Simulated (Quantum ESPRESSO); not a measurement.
# SiC (Moissanite 3C): from the cell to the phonon bands, part 3 of 4

Wanted: phonon bands, density of states and zone-centre response of SiC (Moissanite 3C).

Quantum ESPRESSO 7.5; DFT LDA, scalar-relativistic, plane waves, PseudoDojo norm-conserving pseudopotentials.

So far, highest frequency (cm⁻¹): step 7 (dispersion) 974.

## Step 10: Sum rules set otherwise: a sum rule for molecules or wires on a crystal

This rule also removes rotations, which suits wires and not a crystal; it is tried to see the harm.

File dynmat.in:

```
&INPUT
  fildyn = 'x.dyn1'
  asr    = 'one-dim'
  fileig = 'dynmat.eig'
  lperm  = .true.
/
```

On the command line:

```bash
> dynmat.x -in dynmat.in > dynmat.out
```

What it wrote:

```text
[banner, memory and clock lines left out]
Program DYNMAT v.7.5

     Reading Dynamical Matrix from file x.dyn1
     ...Force constants read
     ...epsilon and Z* read
asr rotation axis in 1D system=    3
     Acoustic Sum Rule: || Z*(ASR) - Z*(orig)|| =    3.850494E+00
     Acoustic Sum Rule: ||dyn(ASR) - dyn(orig)||=    8.111826E-01
     A direction for q was not specified:TO-LO splitting will be absent

     Polarizability (A^3 units)
     multiply by 0.337882 for Clausius-Mossotti correction
         9.465455    0.000000   -0.000000
         0.000000    9.465455   -0.000000
        -0.000000   -0.000000    9.465455

     IR activities are in (D/A)^2/amu units

# mode   [cm-1]    [THz]      IR
    1     -0.00   -0.0000    0.0000
    2      0.00    0.0000    0.0000
    3      0.00    0.0000    0.0000
    4      0.00    0.0000    0.0000
    5    798.10   23.9264   20.3291
    6    798.10   23.9264   20.3291

Electronic dielectric permittivity tensor (relative, adimensional)
         6.878851    0.000000   -0.000000
         0.000000    6.878851   -0.000000
        -0.000000   -0.000000    6.878851

 ... with zone-center polar mode contributions
         8.561016   -1.682165    0.000000
        -1.682165    8.561016    0.000000
         0.000000    0.000000   10.243180
```

It took 0.45 s on 1 thread of Arm Neoverse V1, shared host.

The run ended normally, but on settings that are not sound.

The fault: a sum rule for molecules or wires on a crystal; 1 optical mode is projected out to zero frequency, as if it were a rotation, and the static dielectric tensor is spoilt.

For a crystal the rule has to be 'simple' or 'crystal'.

Zone-centre frequencies as printed; negative means imaginary. Modes:

```tsv
mode	frequency (cm⁻¹)
1	0
2	0
3	0
4	0
5	798.1
6	798.1
```

## Step 11: Sum rules set otherwise (asr no)

Without the rule the raw error of the acoustic modes shows.

File dynmat.in:

```
&INPUT
  fildyn = 'x.dyn1'
  asr    = 'no'
  fileig = 'dynmat.eig'
  lperm  = .true.
/
```

On the command line:

```bash
> dynmat.x -in dynmat.in > dynmat.out
```

What it wrote:

```text
[banner, memory and clock lines left out]
Program DYNMAT v.7.5

     Reading Dynamical Matrix from file x.dyn1
     ...Force constants read
     ...epsilon and Z* read
     A direction for q was not specified:TO-LO splitting will be absent

     Polarizability (A^3 units)
     multiply by 0.337882 for Clausius-Mossotti correction
         9.465455    0.000000   -0.000000
         0.000000    9.465455   -0.000000
        -0.000000   -0.000000    9.465455

     IR activities are in (D/A)^2/amu units

# mode   [cm-1]    [THz]      IR
    1     -0.97   -0.0291    0.0000
    2     -0.97   -0.0291    0.0000
    3     -0.97   -0.0291    0.0000
    4    798.10   23.9264   20.3337
    5    798.10   23.9264   20.3337
    6    798.10   23.9264   20.3337

Electronic dielectric permittivity tensor (relative, adimensional)
         6.878851    0.000000   -0.000000
         0.000000    6.878851   -0.000000
        -0.000000   -0.000000    6.878851

 ... with zone-center polar mode contributions
        10.243935    0.000000    0.000000
         0.000000   10.243935    0.000000
         0.000000    0.000000   10.243935
```

It took 0.45 s on 1 thread.

Zone-centre frequencies as printed; negative means imaginary. Modes:

```tsv
mode	frequency (cm⁻¹)
1	-0.97
2	-0.97
3	-0.97
4	798.1
5	798.1
6	798.1
```

Against the first rule no mode moves by more than 1.0 cm⁻¹.

## Step 12: The LO-TO splitting (1 0 0)

A longitudinal polar mode sets up a macroscopic field that stiffens it; the term hangs on the direction from which q goes to zero.

File dynmat.in:

```
&INPUT
  fildyn = 'x.dyn1'
  asr    = 'simple'
  fileig = 'dynmat.eig'
  q(1)   = 1.0
  q(2)   = 0.0
  q(3)   = 0.0
/
```

On the command line:

```bash
> dynmat.x -in dynmat.in > dynmat.out
```

What it wrote:

```text
[banner, memory and clock lines left out]
Program DYNMAT v.7.5

     Reading Dynamical Matrix from file x.dyn1
     ...Force constants read
     ...epsilon and Z* read

     Polarizability (A^3 units)
     multiply by 0.337882 for Clausius-Mossotti correction
         9.465455    0.000000   -0.000000
         0.000000    9.465455   -0.000000
        -0.000000   -0.000000    9.465455

     IR activities are in (D/A)^2/amu units

# mode   [cm-1]    [THz]      IR
    1     -0.00   -0.0000    0.0000
    2      0.00    0.0000    0.0000
    3      0.00    0.0000    0.0000
    4    798.10   23.9265   20.3291
    5    798.10   23.9265   20.3291
    6    973.91   29.1970   20.3291
```

The job ended after 0.45 s (1 thread).

Read from the output:

| Item | Value |
| --- | --- |
| highest mode moved by the LO-TO term | 973.9 cm⁻¹ |

Zone-centre frequencies as printed; negative means imaginary. Modes:

```tsv
mode	frequency (cm⁻¹)
1	0
2	0
3	0
4	798.1
5	798.1
6	973.9
```

The field moves one mode, from 798 to 974 cm⁻¹; the others stay.

## Step 13: The dispersion under another sum rule (asr simple)

The sum rule corrects the force constants themselves, so it can shift branches at any wavevector, low ones most.

File matdyn.in:

```
&INPUT
  asr              = 'simple'
  flfrc            = 'x.fc'
  flfrq            = 'x.freq'
  flvec            = 'x.modes'
  q_in_band_form   = .true.
  q_in_cryst_coord = .true.
/
8
  0.0000000   0.0000000   0.0000000   8  ! GAMMA
 -0.0000000   0.5000000   0.5000000   8  ! X
 -0.0000000   0.6250000   0.3750000   1  ! U
 -0.3750000   0.3750000   0.0000000   8  ! K
  0.0000000   0.0000000   0.0000000   8  ! GAMMA
 -0.0000000   0.5000000   0.0000000   8  ! L
 -0.2500000   0.5000000   0.2500000   8  ! W
 -0.0000000   0.5000000   0.5000000   1  ! X
```

On the command line:

```bash
> matdyn.x -in matdyn.in > matdyn.out
```

What it wrote:

```text
[banner, memory and clock lines left out]
Program MATDYN v.7.5

 mass for atomic type   1 not given; uses mass from file x.fc
 mass for atomic type   2 not given; uses mass from file x.fc
```

The job ended after 0.47 s (1 thread).

At the labelled points the branches move by no more than 0.1 cm⁻¹.

## Step 14: Self-consistent run for the response, volume × 0.97

Bonds stiffen under compression, so frequencies follow the volume; the atoms are not relaxed anew.

File scf.in:

```
&CONTROL
  calculation = 'scf'
  prefix      = 'x'
  outdir      = './tmp'
  pseudo_dir  = './pseudo'
  tprnfor     = .true.
  tstress     = .true.
/
&SYSTEM
  ibrav       = 2
  celldm(1)   = 8.09150073
  nat         = 2
  ntyp        = 2
  ecutwfc     = 90.0
  occupations = 'fixed'
  nbnd        = 6
/
&ELECTRONS
  conv_thr         = 1.0d-12
  mixing_beta      = 0.7
  electron_maxstep = 100
/
ATOMIC_SPECIES
 Si     28.0850  Si.upf
 C      12.0110  C.upf
ATOMIC_POSITIONS crystal
 Si     0.000000000   0.000000000   0.000000000
 C      0.250000000   0.250000000   0.250000000
K_POINTS automatic
 12 12 12 0 0 0
```

On the command line:

```bash
> OMP_NUM_THREADS=1 mpirun -n 4 pw.x -nk 4 -in scf.in > scf.out
```

What it wrote:

```text
[banners, grids, parts of the stress and lines that vanish by symmetry left out]
[banner, memory and clock lines left out]
Program PWSCF v.7.5

[...]
kinetic-energy cutoff     =      90.0000  Ry
     charge density cutoff     =     360.0000  Ry
     scf convergence threshold =      1.0E-12
[...]
Exchange-correlation= SLA  PW   NOGX NOGC
                           (   1   4   0   0   0   0   0)
[...]
24 Sym. Ops. (no inversion) found
[...]
number of k points=    72
[...]
c_bands:  1 eigenvalues not converged
[...]
End of self-consistent calculation
[...]
highest occupied, lowest unoccupied level (ev):     9.9263   11.2113
!    total energy              =     -20.63283116 Ry
[...]
convergence has been achieved in  13 iterations
[...]
atom    1 type  1   force =     0.00000000   -0.00000000    0.00000000
     atom    2 type  2   force =     0.00000000    0.00000000    0.00000000
     Total force =     0.000000     Total SCF correction =     0.000000
[...]
total   stress  (Ry/bohr**3)                   (kbar)     P=       73.78
[...]
XML data file, charge density, pseudopotentials, collected wavefunctions
```

Wall time 6.6 s (4 MPI ranks); 26 s of CPU time.

Read from the output:

```
volume per atom   : 9.813 Å³
pressure          : 7.378 GPa
gap on the k-mesh : 1.285 eV
```

## Step 15: Zone-centre response, volume × 0.97

File ph.in:

```
phonons
&INPUTPH
  prefix = 'x'
  outdir = './tmp'
  fildyn = 's.dyn'
  tr2_ph = 1.0d-18
  epsil  = .true.
/
0.000000000000 0.000000000000 0.000000000000
```

On the command line:

```bash
> OMP_NUM_THREADS=1 mpirun -n 4 ph.x -nk 4 -in ph.in > ph.out
```

What it wrote:

```text
[banners, grids, parts of the stress and lines that vanish by symmetry left out]
[banner, memory and clock lines left out]
Program PHONON v.7.5

     ./tmp/x.save/

     IMPORTANT: XC functional enforced from input :
     Exchange-correlation= PW
                           (   1   4   0   0   0   0   0)
     Any further DFT definition will be discarded
     Please, verify this is what you really want

     G-vector sticks info

     Reading collected, re-writing distributed wavefunctions in ./tmp/

     Number and degeneracy of irreps per q-point
       N         xq(1)         xq(2)         xq(3)   N irreps
       1   0.000000000   0.000000000   0.000000000       2
        3   3

     Calculation of q =    0.0000000   0.0000000   0.0000000

     phonons

     bravais-lattice index     =            2
     lattice parameter (alat)  =       8.0915  a.u.
     unit-cell volume          =     132.4425 (a.u.)^3
     number of atoms/cell      =            2
     number of atomic types    =            2
     kinetic-energy cut-off    =      90.0000  Ry
     charge density cut-off    =     360.0000  Ry
     convergence threshold     =      1.0E-18
     beta                      =       0.7000
     number of iterations used =            4
     Exchange-correlation= PW
                           (   1   4   0   0   0   0   0)

     celldm(1)=    8.09150  celldm(2)=    0.00000  celldm(3)=    0.00000
     celldm(4)=    0.00000  celldm(5)=    0.00000  celldm(6)=    0.00000

     crystal axes: (cart. coord. in units of alat)
               a(1) = ( -0.5000  0.0000  0.5000 )
               a(2) = (  0.0000  0.5000  0.5000 )
               a(3) = ( -0.5000  0.5000  0.0000 )

     reciprocal axes: (cart. coord. in units 2 pi/alat)
               b(1) = ( -1.0000 -1.0000  1.0000 )
               b(2) = (  1.0000  1.0000  1.0000 )
               b(3) = ( -1.0000  1.0000 -1.0000 )

     Atoms inside the unit cell:

     Cartesian axes

     site n.  atom      mass           positions (alat units)
        1  Si     28.0850   tau(    1) = (    0.00000    0.00000    0.00000  )
        2  C      12.0110   tau(    2) = (   -0.25000    0.25000    0.25000  )

     Computing dynamical matrix for
                    q = (   0.0000000   0.0000000   0.0000000 )

     25 Sym.Ops. (with q -> -q+G )

     G cutoff =  597.0366  (  15353 G-vectors)     FFT grid: ( 36, 36, 36)
     number of k points=    72
                       cart. coord. in units 2pi/alat
        k(    1) = (   0.0000000   0.0000000   0.0000000), wk =   0.0011574
        k(    2) = (  -0.0833333   0.0833333  -0.0833333), wk =   0.0092593
        k(    3) = (  -0.1666667   0.1666667  -0.1666667), wk =   0.0092593
        [... further k-points left out ...]

     PseudoPot. # 1 for Si read from file:
     ./pseudo/Si.upf
     Pseudo is Norm-conserving + core correction, Zval =  4.0
     Using radial grid of 1510 points,  6 beta functions with:
                l(1) =   0
                l(2) =   0
                l(3) =   1
                l(4) =   1
                l(5) =   2
                l(6) =   2

     PseudoPot. # 2 for C  read from file:
     ./pseudo/C.upf
     Pseudo is Norm-conserving + core correction, Zval =  4.0
     Using radial grid of 1234 points,  4 beta functions with:
                l(1) =   0
                l(2) =   0
                l(3) =   1
                l(4) =   1

     Mode symmetry, T_d (-43m)  point group:

     Electric field:
     Dielectric constant
     Born effective charges as d Force / d E

     Atomic displacements:
     There are    2 irreducible representations

     Representation     1      3 modes -  To be done

     Representation     2      3 modes -  To be done

     Alpha used in Ewald sum =   2.8000

     Electric Fields Calculation

      iter #   1   av.it.:   6.4
      thresh= 1.000E-02 alpha_mix =  0.700 |ddv_scf|^2 =  3.839E-08

      iter #   2   av.it.:  11.5
      thresh= 1.959E-05 alpha_mix =  0.700 |ddv_scf|^2 =  3.750E-10

      iter #   3   av.it.:  11.7
      thresh= 1.937E-06 alpha_mix =  0.700 |ddv_scf|^2 =  1.923E-11

      iter #   4   av.it.:  11.9
      thresh= 4.386E-07 alpha_mix =  0.700 |ddv_scf|^2 =  1.293E-13

      iter #   5   av.it.:  11.2
      thresh= 3.596E-08 alpha_mix =  0.700 |ddv_scf|^2 =  1.862E-15

      iter #   6   av.it.:  10.9
      thresh= 4.315E-09 alpha_mix =  0.700 |ddv_scf|^2 =  3.005E-17

      iter #   7   av.it.:  11.7
      thresh= 5.482E-10 alpha_mix =  0.700 |ddv_scf|^2 =  8.062E-21

     End of electric fields calculation

          Dielectric constant in cartesian axis

          (       6.807824817       0.000000000       0.000000000 )
          (       0.000000000       6.807824817       0.000000000 )
          (       0.000000000       0.000000000       6.807824817 )

          Effective charges (d Force / dE) in cartesian axis without acoustic sum rule applied (asr)

           atom    1  Si    Mean Z*:        2.74265
      Ex  (        2.74265       -0.00000       -0.00000 )
      Ey  (       -0.00000        2.74265        0.00000 )
      Ez  (       -0.00000        0.00000        2.74265 )
           atom    2  C     Mean Z*:       -2.74422
      Ex  (       -2.74422        0.00000       -0.00000 )
      Ey  (        0.00000       -2.74422       -0.00000 )
      Ez  (       -0.00000       -0.00000       -2.74422 )

          Effective charges Sum: Mean:       -0.00156
             -0.00156        0.00000       -0.00000
              0.00000       -0.00156       -0.00000
             -0.00000       -0.00000       -0.00156

          Effective charges (d Force / dE) in cartesian axis with asr applied:
           atom    1  Si    Mean Z*:        2.74343
      E*x (        2.74343       -0.00000        0.00000 )
      E*y (       -0.00000        2.74343        0.00000 )
      E*z (        0.00000        0.00000        2.74343 )
           atom    2  C     Mean Z*:       -2.74343
      E*x (       -2.74343        0.00000       -0.00000 )
      E*y (        0.00000       -2.74343       -0.00000 )
      E*z (       -0.00000       -0.00000       -2.74343 )

     Representation #   1 modes #   1   2   3

     Self-consistent Calculation

      iter #   1   av.it.:   7.2
      thresh= 1.000E-02 alpha_mix =  0.700 |ddv_scf|^2 =  2.188E-07

      iter #   2   av.it.:  11.8
      thresh= 4.678E-05 alpha_mix =  0.700 |ddv_scf|^2 =  2.162E-09

      iter #   3   av.it.:  11.8
      thresh= 4.650E-06 alpha_mix =  0.700 |ddv_scf|^2 =  4.824E-11

      iter #   4   av.it.:  11.9
      thresh= 6.945E-07 alpha_mix =  0.700 |ddv_scf|^2 =  2.319E-13

      iter #   5   av.it.:  11.4
      thresh= 4.816E-08 alpha_mix =  0.700 |ddv_scf|^2 =  4.542E-15

      iter #   6   av.it.:  11.6
      thresh= 6.739E-09 alpha_mix =  0.700 |ddv_scf|^2 =  2.593E-17

      iter #   7   av.it.:  11.6
      thresh= 5.092E-10 alpha_mix =  0.700 |ddv_scf|^2 =  1.634E-19

     End of self-consistent calculation

     Convergence has been achieved

     Representation #   2 modes #   4   5   6

     Self-consistent Calculation

      iter #   1   av.it.:   5.9
      thresh= 1.000E-02 alpha_mix =  0.700 |ddv_scf|^2 =  6.243E-09

      iter #   2   av.it.:  11.8
      thresh= 7.901E-06 alpha_mix =  0.700 |ddv_scf|^2 =  2.931E-10

      iter #   3   av.it.:  11.6
      thresh= 1.712E-06 alpha_mix =  0.700 |ddv_scf|^2 =  1.057E-11

      iter #   4   av.it.:  11.9
      thresh= 3.251E-07 alpha_mix =  0.700 |ddv_scf|^2 =  6.491E-14

      iter #   5   av.it.:  11.9
      thresh= 2.548E-08 alpha_mix =  0.700 |ddv_scf|^2 =  1.678E-15

      iter #   6   av.it.:  12.2
      thresh= 4.096E-09 alpha_mix =  0.700 |ddv_scf|^2 =  5.013E-18

      iter #   7   av.it.:  11.8
      thresh= 2.239E-10 alpha_mix =  0.700 |ddv_scf|^2 =  1.580E-19

     End of self-consistent calculation

     Convergence has been achieved

     Number of q in the star =    1
     List of q in the star:
          1   0.000000000   0.000000000   0.000000000

          Dielectric constant in cartesian axis

          (       6.807824817       0.000000000       0.000000000 )
          (       0.000000000       6.807824817       0.000000000 )
          (       0.000000000       0.000000000       6.807824817 )

          Effective charges (d Force / dE) in cartesian axis without acoustic sum rule applied (asr)

           atom    1  Si    Mean Z*:        2.74265
      Ex  (        2.74265       -0.00000       -0.00000 )
      Ey  (       -0.00000        2.74265        0.00000 )
      Ez  (       -0.00000        0.00000        2.74265 )
           atom    2  C     Mean Z*:       -2.74422
      Ex  (       -2.74422        0.00000       -0.00000 )
      Ey  (        0.00000       -2.74422       -0.00000 )
      Ez  (       -0.00000       -0.00000       -2.74422 )

          Effective charges Sum: Mean:       -0.00156
             -0.00156        0.00000       -0.00000
              0.00000       -0.00156       -0.00000
             -0.00000       -0.00000       -0.00156

          Effective charges (d Force / dE) in cartesian axis with asr applied:
           atom    1  Si    Mean Z*:        2.74343
      E*x (        2.74343       -0.00000        0.00000 )
      E*y (       -0.00000        2.74343        0.00000 )
      E*z (        0.00000        0.00000        2.74343 )
           atom    2  C     Mean Z*:       -2.74343
      E*x (       -2.74343        0.00000       -0.00000 )
      E*y (        0.00000       -2.74343       -0.00000 )
      E*z (       -0.00000       -0.00000       -2.74343 )

     Diagonalizing the dynamical matrix

     q = (    0.000000000   0.000000000   0.000000000 )

 **************************************************************************
     freq (    1) =      -0.062673 [THz] =      -2.090548 [cm-1]
     freq (    2) =      -0.062673 [THz] =      -2.090548 [cm-1]
     freq (    3) =      -0.062673 [THz] =      -2.090548 [cm-1]
     freq (    4) =      24.760443 [THz] =     825.919479 [cm-1]
     freq (    5) =      24.760443 [THz] =     825.919479 [cm-1]
     freq (    6) =      24.760443 [THz] =     825.919479 [cm-1]
 **************************************************************************

     Mode symmetry, T_d (-43m)  point group:

     freq (   1-   3) =         -2.1  [cm-1]   --> T_2  G_15 P_4   I+R
     freq (   4-   6) =        825.9  [cm-1]   --> T_2  G_15 P_4   I+R
```

Wall time 65 s (4 MPI ranks).

Read from the output:

```
miss of the charge sum rule                                       : 0.001570 e
largest acoustic frequency at the zone centre before the sum rule : -2.09 cm⁻¹
highest optical zone-centre mode (no LO-TO term)                  : 825.9 cm⁻¹
lowest optical zone-centre mode                                   : 825.9 cm⁻¹
mean high-frequency dielectric constant                           : 6.808
largest Born charge in size (third of the trace)                  : 2.744 e
```

Born charge (rows field, columns displacement), before the sum rule (e), principal values of the symmetric part by kind of site:

```tsv
atom	atoms with these values	low	middle	high	mean
Si1	1	2.74	2.74	2.74	2.74
C2	1	-2.74	-2.74	-2.74	-2.74
```

In full for C2:

```
-2.74  0.00  0.00
 0.00 -2.74  0.00
 0.00  0.00 -2.74
```

High-frequency dielectric tensor:

```
6.81 0.00 0.00
0.00 6.81 0.00
0.00 0.00 6.81
```

The highest optical mode without the LO-TO term lies at 825.9 cm⁻¹.

## Step 16: Self-consistent run for the response, volume × 1.03

scf.in, as its differences from that of step 14:

```diff
@@ -10,3 +10,3 @@
   ibrav       = 2
-  celldm(1)   = 8.09150073
+  celldm(1)   = 8.25500945
   nat         = 2
```

On the command line:

```bash
> OMP_NUM_THREADS=1 mpirun -n 4 pw.x -nk 4 -in scf.in > scf.out
```

What it wrote:

```text
[banners, grids, parts of the stress and lines that vanish by symmetry left out]
[banner, memory and clock lines left out]
Program PWSCF v.7.5

[...]
kinetic-energy cutoff     =      90.0000  Ry
     charge density cutoff     =     360.0000  Ry
     scf convergence threshold =      1.0E-12
[...]
Exchange-correlation= SLA  PW   NOGX NOGC
                           (   1   4   0   0   0   0   0)
[...]
24 Sym. Ops. (no inversion) found
[...]
number of k points=    72
[...]
c_bands:  1 eigenvalues not converged
[...]
End of self-consistent calculation
[...]
highest occupied, lowest unoccupied level (ev):     9.1633   10.4979
!    total energy              =     -20.63293081 Ry
[...]
convergence has been achieved in  18 iterations
[...]
atom    1 type  1   force =     0.00000000    0.00000000    0.00000000
     atom    2 type  2   force =     0.00000000    0.00000000   -0.00000000
     Total force =     0.000000     Total SCF correction =     0.000000
[...]
total   stress  (Ry/bohr**3)                   (kbar)     P=      -63.69
[...]
XML data file, charge density, pseudopotentials, collected wavefunctions
```

Run time: 8.7 s. Hardware: 4 MPI ranks.

Numbers from this step:

```
volume per atom   : 10.42 Å³
pressure          : -6.369 GPa
gap on the k-mesh : 1.335 eV
```

(Continued in part 4 of 4.)

[Host names and launcher messages were left out of these logs when they were recorded.]

[Logs are printed without paths, hosts, clocks, repeated set-up lines and the standing remarks that a program may print on its own settings, such as how far it seeks lower states.]

[Hosts, paths, dates, database ids (printed as entryN), source tags and the programs' standing remarks are cut or masked in the printed files.]
